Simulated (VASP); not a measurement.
# CdTe: band gap with a hybrid functional, by functional

CdTe, F-43m (no. 216), 2 atoms in the cell.

| Functional | Gap, path and mesh (eV) | Direct gap, path and mesh (eV) | Gap on the mesh (eV) | Direct gap at Γ (eV) |
|---|---|---|---|---|
| HSE03 | 1.49 | 1.49 | 1.49 | 1.49 |
| HSEsol | 1.54 | 1.54 | 1.54 | 1.54 |
| PBE0 | 2.26 | 2.26 | 2.26 | 2.26 |
| B3LYP | 1.91 | 1.91 | 1.91 | 1.91 |

Limits: Spin-orbit coupling is left out, and with elements this heavy it changes the gap.

## Input of the first row

INCAR.step1:
```
PREC = Accurate ; ENCUT = 450
EDIFF = 1E-5 ; ISMEAR = 0
SIGMA = 0.02 ; LREAL = False
LASPH = True ; GGA_COMPAT = False
ALGO = Normal ; NELM = 150
ISIF = 2 ; LWAVE = True
LCHARG = False ; GGA = PE
NBANDS = 16 ; KPAR = 4
```

INCAR.step2, as INCAR.step1 but for:
```
- EDIFF = 1E-5
- LWAVE = True
+ EDIFF = 1E-6
+ LWAVE = False
+ ISTART = 1
+ LHFCALC = True
+ HFSCREEN = 0.3
+ PRECFOCK = Fast
```

KPOINTS:
```
k-points
0
Gamma
  6 6 6
```

KPOINTS_OPT:
```
path GXWKGLUWLK,UX
6
line-mode
reciprocal
 0.0000000000  0.0000000000  0.0000000000  G
 0.5000000000  0.0000000000  0.5000000000  X

 0.5000000000  0.0000000000  0.5000000000  X
 0.5000000000  0.2500000000  0.7500000000  W

 0.5000000000  0.2500000000  0.7500000000  W
 0.3750000000  0.3750000000  0.7500000000  K

 0.3750000000  0.3750000000  0.7500000000  K
 0.0000000000  0.0000000000  0.0000000000  G

 0.0000000000  0.0000000000  0.0000000000  G
 0.5000000000  0.5000000000  0.5000000000  L

 0.5000000000  0.5000000000  0.5000000000  L
 0.6250000000  0.2500000000  0.6250000000  U

 0.6250000000  0.2500000000  0.6250000000  U
 0.5000000000  0.2500000000  0.7500000000  W

 0.5000000000  0.2500000000  0.7500000000  W
 0.5000000000  0.5000000000  0.5000000000  L

 0.5000000000  0.5000000000  0.5000000000  L
 0.3750000000  0.3750000000  0.7500000000  K

 0.6250000000  0.2500000000  0.6250000000  U
 0.5000000000  0.0000000000  0.5000000000  X
```

POSCAR:
```
CdTe
1.0
    0.0000000000      3.2050000000      3.2050000000
    3.2050000000      0.0000000000      3.2050000000
    3.2050000000      3.2050000000      0.0000000000
Te Cd
1 1
Direct
    0.7500000000      0.7500000000      0.7500000000
    0.0000000000      0.0000000000      0.0000000000
```

Commands (each step's output is kept before the next begins):
```
cat potpaw_PBE.64/Te/POTCAR potpaw_PBE.64/Cd/POTCAR > POTCAR
cp INCAR.step1 INCAR
mpirun -np 4 vasp_std > vasp.out
cp INCAR.step2 INCAR
mpirun -np 4 vasp_std > vasp.out
```

Changes of the last row against the first:
```
(step 2)
- GGA = PE
- HFSCREEN = 0.3
+ GGA = B3
+ AEXX = 0.2
+ AGGAX = 0.72
+ AGGAC = 0.81
+ ALDAC = 0.19
+ HFRCUT = -1
```

VASP 6.6.1 took 1013 s on 4 cores (Intel Xeon Platinum 8375C @ 2.90GHz (Ice Lake)), a shared host.
